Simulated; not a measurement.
All numbers below come from an electronic-structure code, DFT PBE, scalar-relativistic, plane waves, PAW. All cells share a 420 eV cutoff and Γ-centred k meshes spaced about 0.3 Å⁻¹ or finer (0.25 for metals, 2π included). No spin polarisation.

Relaxed structures of TiH₅, with energies over the first row. Coordination counts H atoms around Ti (those within 1.25 times the shortest such distance or 1.15 times the sum of covalent radii).

| # | form | sites | V (Å³/atom) | coordination | ΔE (meV/atom) |
| --- | --- | --- | --- | --- | --- |
| 1 | P-3m1 | Ti 2d; H 2d, 2c, 2d, 2d, 2c | 10.9 | Ti 7 | 0 |
| 2 | P1 | Ti 1a; H 1a, 1a, 1a, 1a, 1a | 7.9 | Ti 11 | 128 |

A further structure, relaxed alike:

```cif
data_structure
_symmetry_space_group_name_H-M 'P 1'
_symmetry_Int_Tables_number 1
_cell_length_a 3.0755
_cell_length_b 3.0755
_cell_length_c 13.5810
_cell_angle_alpha 90.000
_cell_angle_beta 90.000
_cell_angle_gamma 90.000
_cell_volume 128.46
loop_
_atom_site_label
_atom_site_type_symbol
_atom_site_fract_x
_atom_site_fract_y
_atom_site_fract_z
_atom_site_occupancy
Ti1 Ti 0.50000 0.00000 0.08632 1
Ti2 Ti 0.00000 0.50000 0.91368 1
H1 H 0.50000 0.50000 0.15894 1
H2 H 0.00000 0.00000 0.15894 1
H3 H 0.50000 0.50000 0.84106 1
H4 H 0.00000 0.00000 0.84106 1
H5 H 0.50000 0.50000 0.00000 1
H6 H 0.00000 0.00000 0.00000 1
H7 H 0.00000 0.50000 0.62593 1
H8 H 0.00000 0.50000 0.57073 1
H9 H 0.50000 0.00000 0.37407 1
H10 H 0.50000 0.00000 0.42927 1
```

Question: Place it among the others.

Answer: It falls between rows 1 and 2, 42 meV/atom above row 1, with space group P4/nmm (No. 129) and 10.7 Å³/atom. Counting H atoms around Ti, this cell has Ti 8 and row 1 has Ti 7. This cell and row 1 both hold H–H pairs as short as in free H₂ molecules. Ti has 8 H at 1.83–1.93 Å; H on a site of symmetry 2mm is surrounded by 2 Ti at 1.83 Å and 5 H at 2.16–2.17 Å; H on a site of symmetry -4m2 has 4 Ti at 1.93 Å and 6 H at 2.16–2.17 Å; around H on a site of symmetry 4mm lies 1 H at 0.75 Å; 1 more site not described.

Weakly bound directions are ill-defined at this level, which has no dispersion term (P-3m1, P4/nmm), and this can change margins and order among such cells. With hydrogen, zero-point motion can shift such differences by 10 meV/atom or more. Trial moments fell under 0.15 μB along the way in P-3m1, P4/nmm and P1; another start might hold them. Row 1 has imaginary phonons (to 232i cm⁻¹), so it is a saddle point at this level. Other cells relaxed within their symmetry can be saddle points.

Wall times, where recorded: PBE single point (3 runs, 6 to 12 atoms), 7 to 31 s each on one thread; PBE cell relaxation (3 runs, 6 to 12 atoms), 16 s to 4.4 min each on one thread; PBE phonon run, 7.8 min on 3 threads. They ran on Intel Xeon Platinum 8259CL (Skylake/Cascade Lake). Launch command of the longest: `dft run input.yaml --threads 3 --pin off --max-ram 7680MiB --backend cpu --events-out ev --progress --plain --runs-dir out`. The times give a sense of scale, and aren't a controlled comparison. The hosts were shared, so the times are rough. The program was a development build.
